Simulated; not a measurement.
Input file of a DFT run on GdSn3 with the program:

```yaml
crystal:
  lattice:
    - [4.7323479897, 0.0, 4.7323479897]
    - [0.0, 4.7323479897, 4.7323479897]
    - [0.0, 0.0, 9.4646959794]
  atoms:
    - { symbol: Gd, position: [0.0, 0.0, 0.0], spin: 7.0 }
    - { symbol: Sn, position: [0.0, 0.5, 0.0] }
    - { symbol: Sn, position: [0.5, 0.5, 0.5] }
    - { symbol: Sn, position: [0.5, 0.0, 0.0] }
    - { symbol: Gd, position: [0.0, 0.0, 0.5], spin: -7.0 }
    - { symbol: Sn, position: [0.0, 0.5, 0.5] }
    - { symbol: Sn, position: [0.5, 0.5, 0.0] }
    - { symbol: Sn, position: [0.5, 0.0, 0.5] }
basis:
  ecutwfc: 420
  ecutrho_ratio: 4
kpoints:
  mp_grid: { grid: [8, 8, 4] }
hamiltonian:
  xc: pbe
scf:
  occupations: { method: gaussian, width: 0.05 }
output:
  forces: true
  stress: true
  eigenvalues: true
  populations: true
magnetization:
  spin_polarized: true
```

Launched as:
```sh
dft run input.yaml --threads 2 --pin off --max-ram 2662MiB --backend cpu --events-out ev --progress --plain --runs-dir out
```

The compound is reported in the structure type of the start.

What the program printed, in part:

```
Gd: projections on atomic orbitals take those of the free atom [Kr 4d10] 4f7 5s2 5p6 5d1 6s2, of charge +0.00 (hamiltonian.pseudopotentials.projection_atoms); the dataset's partial waves leave at most 2.5e-4 of an orbital's norm unspanned inside its sphere
Pseudopotentials: kind: paw
Pseudopotential: Gd, paw, valence charge 18, recommended cutoff 420 eV (normal), Gd.paw
Pseudopotential: Sn, paw, valence charge 14, recommended cutoff 420 eV (normal), Sn.paw
Crystal: 8 atoms, lattice volume = 211.963 Å³
Basis set: ecut = 420 eV, 4111 PW (Γ), exchange–correlation on 90×90×128 points (8 copies of the dense FFT grid, shifted against one another)
Bands: 81, of which v1, the nominal top of the filled ones, is band 60 counted from 1 (59 counted from 0)
Symmetry: 48 space group operations
Space group: Fm-3m (ITA 225), of the structure as read, at distance tolerance 6.0e-5 Å
Magnetic group: BNS 225.121 (UNI 1623), of the structure as read, at distance tolerance 6.0e-5 Å
k-points: 19 of 256
Initial density: superposition of atomic densities (chi_scale 0.1, normalization cell, long waves kept (reshape's long-wave potential 0.00 eV rms))
Starting moments: Σ|m| = 14 μB on 2 of 8 sites
Starting magnetic order: antiferromagnet; a translation exchanges its spin sublattices: spin-degenerate at every k-point
Initial wavefunctions: pseudopotential atomic-orbital guess
Functional: x = pbe(κ = 0.804, μ = 0.21951), c = pbe(β = 0.06672)
```

SCF trace (energy estimate counted from the last row):
```
iteration  ΔE (eV)  density residual (eV)  M (μB)
        1   -2.119                 8.52e0   0.000
        2   -0.919                 3.84e0   0.000
        3   -0.041                6.44e-1   0.000
        4    0.106                6.34e-2   0.000
        5    0.019                4.23e-2   0.000
        6    0.006                2.85e-3   0.000
        7  1.6e-04                7.67e-5   0.000
        8  1.1e-05                5.20e-6   0.000
        9  2.0e-06                6.39e-7   0.000
       10    0.000                9.41e-8   0.000
       11    0.000                3.45e-8   0.000
```

```
SCF 1 converged in 11 iterations: F = -54813.568562 eV  dr2 = 3.45e-8
SCF converged after 11 iterations
Magnetization: 0.0000 μB (60.0000 up, 60.0000 down)
Absolute magnetization: 14.0607 μB (∫|ρ↑−ρ↓|, with the PAW one-centre terms)
Per-site moments (μB) at R_I (Å): [(6.90368, 1.38034), (0.00000, 1.38034), (0.00000, 1.38034), (0.00000, 1.38034), (-6.90368, 1.38034), (0.00000, 1.38034), (0.00000, 1.38034), (0.00000, 1.38034)]
Free energy (F): -54813.568562 eV
E sigma→0 (E₀):  -54813.564217 eV
Entropy (-TS):   -0.008690 eV (-1.086 meV/atom)
Fermi energy:    12.526247 eV
--- Per-component energies (eV) ---
  E_band       = -407.768959
  E_kinetic    = 1921.281502
  E_local      = -8721.142258  (includes V_loc(G=0)·N_el)
  E_nonlocal   = 396.027404
  E_hartree    = 4711.935772
  E_xc         = -2761.630702
  E_vxc        = -1082.125316  (∫ρ·V_xc dr)
  E_paw        = -37721.915072  (= ΣΔE_a)
  E_vpaw       = -2345.667000  (= ΣTr[D̂ρ^β])
  E_aug_tail   = -0.000002  (compensation charges beyond the density's cutoff)
  E_ewald      = -12638.116515
  E_smearing   = -0.008690  (= −TS)
--- Forces (eV/Å), atoms counted from 1 ---
  atom   1  Gd     0.00000000     0.00000000     0.00000000
  atom   2  Sn     0.00000000     0.00000000     0.00000000
  atom   3  Sn     0.00000000     0.00000000     0.00000000
  atom   4  Sn     0.00000000     0.00000000     0.00000000
  atom   5  Gd     0.00000000     0.00000000     0.00000000
  atom   6  Sn     0.00000000     0.00000000     0.00000000
  atom   7  Sn     0.00000000     0.00000000     0.00000000
  atom   8  Sn     0.00000000     0.00000000     0.00000000
--- Stress (GPa, compression-positive) ---
        0.056531       0.000000       0.000000
        0.000000       0.056531       0.000000
        0.000000       0.000000       0.056531
  P = ⅓ Tr σ = 0.0565 GPa (0.565 kbar)
--- Löwdin populations: 8 sites ---
  site symbol       q [e]    m [muB]
     0     Gd     17.8399     7.0023
     1     Sn     14.0128     0.0000
     2     Sn     14.0128     0.0000
     3     Sn     14.0128     0.0000
     4     Gd     17.8399    -7.0023
     5     Sn     14.0128     0.0000
     6     Sn     14.0128     0.0000
     7     Sn     14.0128     0.0000
```

In short (PBE): pressure 0.1 GPa, gap on the mesh zero (metallic), site spin moments Gd 6.90, -6.90 μB.

Run time: 25 s on 2 threads of Arm Neoverse V2, with other jobs on the host, peak memory 0.89 GiB.

Total energies depend on the potentials used, so only differences within one code and one set of settings carry meaning.

Without a U the 4f levels of Gd lie too near the Fermi level, so their share of the states there, and what hangs on it, is overstated. These numbers lack spin–orbit coupling. Site moments are of spin, integrated over atomic spheres.
